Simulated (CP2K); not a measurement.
# C (P4/mmm) in CP2K: settings compared

Aim: see how the results for C move with the level of theory and the settings. Levels: LDA, PBEsol, HLE17. Tasks: band structure.

All numbers are computed with CP2K 2026.2; they aren't measurements. Logs are shortened: lines on timing, memory, paths and dates and some standing lists are left out, and cuts for length are marked.

**1. The crystal as given**

The structure is tetragonal, space group P4/mmm (No. 123). The conventional cell has a = 4.255 Å, b = 4.255 Å, c = 1.282 Å, α = 90.00°, β = 90.00°, γ = 90.00°. C (site symmetry 4/mmm) has 2 C at 1.28 Å as nearest neighbours.

The cell was built by a generator and needn't be a form met in nature.

**2. Band structure, LDA**

Input file c_bands.inp:

```
&GLOBAL
  PROJECT c_bands
  RUN_TYPE ENERGY_FORCE
  PRINT_LEVEL LOW
&END GLOBAL
&FORCE_EVAL
  METHOD QS
  STRESS_TENSOR ANALYTICAL
  &DFT
    BASIS_SET_FILE_NAME BASIS_MOLOPT_UZH
    POTENTIAL_FILE_NAME POTENTIAL_UZH
    &MGRID
      CUTOFF 675
      REL_CUTOFF 60
      NGRIDS 5
    &END MGRID
    &QS
      METHOD GPW
      EPS_DEFAULT 1.0E-9
    &END QS
    &KPOINTS
      SCHEME MONKHORST-PACK 6 6 20
      GAMMA_CENTERED T
      SYMMETRY T
      SYMMETRY_BACKEND SPGLIB
    &END KPOINTS
    &SCF
      SCF_GUESS ATOMIC
      EPS_SCF 1.0E-6
      MAX_SCF 100
      ADDED_MOS 8
      CHOLESKY OFF
      EPS_EIGVAL 1.0E-7
      &DIAGONALIZATION ON
        ALGORITHM STANDARD
      &END DIAGONALIZATION
      &MIXING ON
        METHOD BROYDEN_MIXING
        ALPHA 0.4
        BETA 1.5
        NBUFFER 8
      &END MIXING
      &SMEAR ON
        METHOD FERMI_DIRAC
        ELECTRONIC_TEMPERATURE [K] 580.226
      &END SMEAR
    &END SCF
    &XC
      &XC_FUNCTIONAL
        &LDA_X
        &END LDA_X
        &LDA_C_PW
        &END LDA_C_PW
      &END XC_FUNCTIONAL
    &END XC
    &PRINT
      &KPOINTS ON
      &END KPOINTS
      &MULLIKEN ON
      &END MULLIKEN
      &MO ON
        ENERGIES T
        OCCUPATION_NUMBERS T
        &EACH
          QS_SCF 0
        &END EACH
        ADD_LAST NUMERIC
      &END MO
      &BAND_STRUCTURE
        FILE_NAME bands.bs
        ADDED_MOS 2
        &KPOINT_SET
          UNITS B_VECTOR
          NPOINTS 8
          SPECIAL_POINT GAMMA 0.00000000 0.00000000 0.00000000
          SPECIAL_POINT X 0.00000000 0.50000000 0.00000000
          SPECIAL_POINT M 0.50000000 0.50000000 0.00000000
          SPECIAL_POINT GAMMA 0.00000000 0.00000000 0.00000000
          SPECIAL_POINT Z 0.00000000 0.00000000 0.50000000
          SPECIAL_POINT R 0.00000000 0.50000000 0.50000000
          SPECIAL_POINT A 0.50000000 0.50000000 0.50000000
          SPECIAL_POINT Z 0.00000000 0.00000000 0.50000000
        &END KPOINT_SET
        &KPOINT_SET
          UNITS B_VECTOR
          NPOINTS 8
          SPECIAL_POINT X 0.00000000 0.50000000 0.00000000
          SPECIAL_POINT R 0.00000000 0.50000000 0.50000000
        &END KPOINT_SET
        &KPOINT_SET
          UNITS B_VECTOR
          NPOINTS 8
          SPECIAL_POINT M 0.50000000 0.50000000 0.00000000
          SPECIAL_POINT A 0.50000000 0.50000000 0.50000000
        &END KPOINT_SET
      &END BAND_STRUCTURE
    &END PRINT
  &END DFT
  &SUBSYS
    &CELL
      ABC 4.2551700000 4.2551700000 1.2822900000
      ALPHA_BETA_GAMMA 90.0000000000 90.0000000000 90.0000000000
      PERIODIC XYZ
    &END CELL
    &COORD
      SCALED
      C   0.5000000000 0.5000000000 0.5000000000
    &END COORD
    &KIND C
      BASIS_SET TZVP-MOLOPT-PBE-GTH-q4
      POTENTIAL GTH-PBE-q4
    &END KIND
    &PRINT
      &ATOMIC_COORDINATES ON
      &END ATOMIC_COORDINATES
      &CELL ON
      &END CELL
    &END PRINT
  &END SUBSYS
  &PRINT
    &FORCES ON
    &END FORCES
    &STRESS_TENSOR ON
    &END STRESS_TENSOR
  &END PRINT
&END FORCE_EVAL
```

Potentials or basis: POTENTIAL_UZH C GTH-PBE-q4; TZVP-MOLOPT-PBE-GTH basis.

Command:

```
> OMP_NUM_THREADS=1 cp2k.psmp -i c_bands.inp -o c_bands.out
```

c_bands.out:

```text

 CP2K| version string:                                       CP2K version 2026.2
 CP2K| Input file name                                               c_bands.inp

 GLOBAL| Force Environment number                                              1
 GLOBAL| Basis set file name                                    BASIS_MOLOPT_UZH
 GLOBAL| Potential file name                                       POTENTIAL_UZH
 GLOBAL| MM Potential file name                                     MM_POTENTIAL
 GLOBAL| Coordinate file name                                      __STD_INPUT__
 GLOBAL| Method name                                                        CP2K
 GLOBAL| Project name                                                    c_bands
 GLOBAL| Run type                                                   ENERGY_FORCE
 GLOBAL| FFT library                                                       FFTW3
[... 6 lines left out ...]
 GLOBAL| Total number of message passing processes                             1
 GLOBAL| Number of threads for this process                                    1
 GLOBAL| CPU model name                                 Intel(R) Xeon(R) 6975P-C

 CELL| Volume [angstrom^3]:                                            23.217748
 CELL| Vector a [angstrom]:       4.255     0.000     0.000   |a| =     4.255170
 CELL| Vector b [angstrom]:       0.000     4.255     0.000   |b| =     4.255170
 CELL| Vector c [angstrom]:       0.000     0.000     1.282   |c| =     1.282290
 CELL| Angle (b,c), alpha [degree]:                                    90.000000
 CELL| Angle (a,c), beta  [degree]:                                    90.000000
 CELL| Angle (a,b), gamma [degree]:                                    90.000000
 CELL| Numerically orthorhombic:                                             YES
 CELL| Periodicity                                                           XYZ

 CELL_REF| Volume [angstrom^3]:                                        23.217748
 CELL_REF| Vector a [angstrom     4.255     0.000     0.000   |a| =     4.255170
 CELL_REF| Vector b [angstrom     0.000     4.255     0.000   |b| =     4.255170
 CELL_REF| Vector c [angstrom     0.000     0.000     1.282   |c| =     1.282290
 CELL_REF| Angle (b,c), alpha [degree]:                                90.000000
 CELL_REF| Angle (a,c), beta  [degree]:                                90.000000
 CELL_REF| Angle (a,b), gamma [degree]:                                90.000000
 CELL_REF| Numerically orthorhombic:                                         YES
 CELL_REF| Periodicity                                                       XYZ

[... 8 lines left out ...]
 TOTAL NUMBERS AND MAXIMUM NUMBERS

  Total number of            - Atomic kinds:                                   1
                             - Atoms:                                          1
                             - Shell sets:                                     1
                             - Shells:                                         7
                             - Primitive Cartesian functions:                  5
                             - Cartesian basis functions:                     18
                             - Spherical basis functions:                     17

  Maximum angular momentum of- Orbital basis functions:                        2
                             - Local part of the GTH pseudopotential:          2
                             - Non-local part of the GTH pseudopotential:      0

 MODULE QUICKSTEP: ATOMIC COORDINATES IN ANGSTROM

   Atom Kind Element         X             Y             Z       Z(eff)     Mass
      1    1 C     6      2.127585      2.127585      0.641145   4.0000  12.0107

 SCF PARAMETERS         Density guess:                                    ATOMIC
                        --------------------------------------------------------
                        max_scf:                                             100
[... 7 lines left out ...]
                        --------------------------------------------------------
                        level_shift [a.u.]:                             0.000000
                        added MOs                                         8    0
                        --------------------------------------------------------
                        Mixing method:                            BROYDEN_MIXING
                                                charge density mixing in g-space
                        --------------------------------------------------------
                        Smear method:                                FERMI_DIRAC
                        Electronic temperature [K]:                        580.2
                        Electronic temperature [a.u.]:                  1.84E-03
                        Accuracy threshold:                             1.00E-10
                        --------------------------------------------------------
                        No outer SCF

[... 67 lines left out ...]
  Step     Update method      Time    Convergence         Total energy    Change
  ------------------------------------------------------------------------------
     1 NoMix/Diag. 0.40E+00    0.4     0.70123869        -5.5574881628 -5.56E+00
     2 Broy./Diag. 0.40E+00    0.3     0.01930459        -5.0893167819  4.68E-01
     3 Broy./Diag. 0.40E+00    0.3     0.04867072        -5.4278642641 -3.39E-01
     4 Broy./Diag. 0.40E+00    0.3     0.00242485        -5.5943921543 -1.67E-01
     5 Broy./Diag. 0.40E+00    0.3     0.00468001        -5.6011238150 -6.73E-03
     6 Broy./Diag. 0.40E+00    0.3     0.00104415        -5.6274676267 -2.63E-02
     7 Broy./Diag. 0.40E+00    0.3     0.00059773        -5.6321033783 -4.64E-03
     8 Broy./Diag. 0.40E+00    0.3     0.00026869        -5.6329523038 -8.49E-04
     9 Broy./Diag. 0.40E+00    0.3     0.00007331        -5.6323990295  5.53E-04
    10 Broy./Diag. 0.40E+00    0.3     0.00002830        -5.6323412265  5.78E-05
    11 Broy./Diag. 0.40E+00    0.3     0.00002713        -5.6325548478 -2.14E-04
    12 Broy./Diag. 0.40E+00    0.3     0.00000376        -5.6326143090 -5.95E-05
    13 Broy./Diag. 0.40E+00    0.3     0.00000090        -5.6325931616  2.11E-05

  *** SCF run converged in    13 steps ***

  Electronic density on regular grids:         -3.9999999998        0.0000000002
  Core density on regular grids:                3.9999999971       -0.0000000029
  Total charge density on r-space grids:       -0.0000000027
  Total charge density g-space grids:          -0.0000000027

  Overlap energy of the core charge distribution:               0.00000275301658
  Self energy of the core charge distribution:                -13.33171680833532
  Core Hamiltonian energy:                                      4.08326499692078
  Hartree energy:                                               5.28652524962367
  Exchange-correlation energy:                                 -1.67044020757472
  Electronic entropic energy:                                  -0.00022914503914
  Fermi energy:                                                -0.05547513947802

  Total energy:                                                -5.63259316162161
  Total energy (extrapolated to T->0):                         -5.63247858910204

 MO| EIGENVALUES AND OCCUPATION NUMBERS FOR K POINT 1
 MO|
 MO|  Index      Eigenvalue [a.u.]        Eigenvalue [eV]             Occupation
 MO|      1              -0.402520             -10.953137               2.000000
 MO|      2               0.293226               7.979072               0.000000
 MO|      3               0.316792               8.620336               0.000000
 MO|      4               0.316912               8.623624               0.000000
 MO|      5               1.019772              27.749418               0.000000
 MO|      6               1.079009              29.361318               0.000000
 MO|      7               1.143605              31.119070               0.000000
 MO|      8               1.646681              44.808476               0.000000
 MO|      9               1.697912              46.202548               0.000000
 MO|     10               2.151054              58.533143               0.000000
 MO| Sum:                                                               2.000000
 MO| E(Fermi):           -0.055475 a.u.         -1.509555 eV
[... 199 lines left out ...]
 MO|
 MO|  Index      Eigenvalue [a.u.]        Eigenvalue [eV]             Occupation
 MO|      1              -0.464650             -12.643756               2.000000
 MO|      2               0.120762               3.286101               0.000000
 MO|      3               0.127132               3.459442               0.000000
 MO|      4               0.358749               9.762069               0.000000
 MO|      5               0.657174              17.882617               0.000000
 MO|      6               0.774824              21.084040               0.000000
 MO|      7               0.992192              26.998912               0.000000
 MO|      8               1.583973              43.102097               0.000000
 MO|      9               1.653491              44.993782               0.000000
 MO|     10               1.722822              46.880357               0.000000
 MO| Sum:                                                               2.000000
 MO| E(Fermi):           -0.055475 a.u.         -1.509555 eV

 [... the levels of further k-points ...]

 !-----------------------------------------------------------------------------!
                     Mulliken Population Analysis

 #  Atom  Element  Kind  Atomic population                           Net charge
       1     C        1          4.000000                             -0.000000
 # Total charge                              4.000000                 -0.000000

 !-----------------------------------------------------------------------------!

 KPOINTS| Band Structure Calculation
 KPOINTS| Number of k-point sets                                               3
 KPOINTS| Number of added MOs/bands                                            2
 KPOINTS| Number of k-points in set    1                                      57
 KPOINTS| In units of b-vector [2pi/Bohr]
 KPOINTS| Special point     1       GAMMA     0.000000     0.000000     0.000000
 KPOINTS| Special point     2           X     0.000000     0.500000     0.000000
 KPOINTS| Special point     3           M     0.500000     0.500000     0.000000
 KPOINTS| Special point     4       GAMMA     0.000000     0.000000     0.000000
 KPOINTS| Special point     5           Z     0.000000     0.000000     0.500000
 KPOINTS| Special point     6           R     0.000000     0.500000     0.500000
 KPOINTS| Special point     7           A     0.500000     0.500000     0.500000
 KPOINTS| Special point     8           Z     0.000000     0.000000     0.500000
 KPOINTS| Number of k-points in set    2                                       9
 KPOINTS| In units of b-vector [2pi/Bohr]
 KPOINTS| Special point     1           X     0.000000     0.500000     0.000000
 KPOINTS| Special point     2           R     0.000000     0.500000     0.500000
 KPOINTS| Number of k-points in set    3                                       9
 KPOINTS| In units of b-vector [2pi/Bohr]
 KPOINTS| Special point     1           M     0.500000     0.500000     0.000000
 KPOINTS| Special point     2           A     0.500000     0.500000     0.500000

 ENERGY| Total FORCE_EVAL ( QS ) energy [hartree]             -5.632590539601103

 FORCES| Atomic forces [hartree/bohr]
 FORCES|   Atom     x               y               z               |f|
 FORCES|      1  7.35751910E-10  7.35752527E-10  1.31767259E-09   1.67896507E-09
 FORCES| Sum     7.35751910E-10  7.35752527E-10  1.31767259E-09
 FORCES| Total atomic force                                       1.67896507E-09

 STRESS| Analytical stress tensor [bar]
 STRESS|                        x                   y                   z
 STRESS|      x       -8.50320540908E+03   4.69756116507E-04   5.34520718391E-04
 STRESS|      y        4.69756116507E-04  -8.50320540908E+03   5.34425091729E-04
 STRESS|      z        5.34520718391E-04   5.34425091729E-04   4.08829489066E+04
 STRESS| 1/3 Trace                                             7.95884602950E+03
 STRESS| Determinant                                           2.95602127035E+12

 STRESS| Eigenvectors and eigenvalues of the analytical stress tensor [bar]
 STRESS|                        1                   2                   3
 STRESS| Eigenvalues  -8.50320587883E+03  -8.50320493932E+03   4.08829489066E+04
 STRESS|      x          -0.707105525786      0.707108036585      0.000000010823
 STRESS|      y           0.707108036585      0.707105525786      0.000000010821
 STRESS|      z           0.000000000001     -0.000000015305      1.000000000000
```

Run time: 5.6 s. Hardware: 1 thread of Intel Xeon 6975P-C (Granite Rapids), shared host; peak memory 0.28 GiB.

What came out:

```
Free energy            : -153.2706 eV
Pressure               : 0.8 GPa
Band gap on the k mesh : none (metal or under the smearing width)
```

Levels at the corners of the path, in eV from the Fermi level:
| point | band 1 | band 2 | band 3 | band 4 | band 5 |
| --- | --- | --- | --- | --- | --- |
| Γ | -16.30 | -5.17 | -5.17 | 5.26 | 14.91 |
| X | -16.27 | -5.59 | -5.13 | 7.15 | 8.29 |
| M | -16.23 | -5.51 | -5.51 | 8.88 | 8.88 |
| Γ | -16.30 | -5.17 | -5.17 | 5.26 | 14.91 |
| Z | -9.19 | 9.24 | 11.31 | 11.31 | 30.00 |
| R | -9.19 | 9.26 | 11.22 | 11.32 | 30.37 |
| A | -9.19 | 9.28 | 11.23 | 11.23 | 30.38 |
| Z | -9.19 | 9.24 | 11.31 | 11.31 | 30.00 |
| X | -16.27 | -5.59 | -5.13 | 7.15 | 8.29 |
| R | -9.19 | 9.26 | 11.22 | 11.32 | 30.37 |
| M | -16.23 | -5.51 | -5.51 | 8.88 | 8.88 |
| A | -9.19 | 9.28 | 11.23 | 11.23 | 30.38 |

Caveat: the potentials were made for another functional, which shifts forces and pressure; the basis of atomic orbitals isn't converged, which shifts pressures, moduli and gaps.

[end of part 1 of 2]
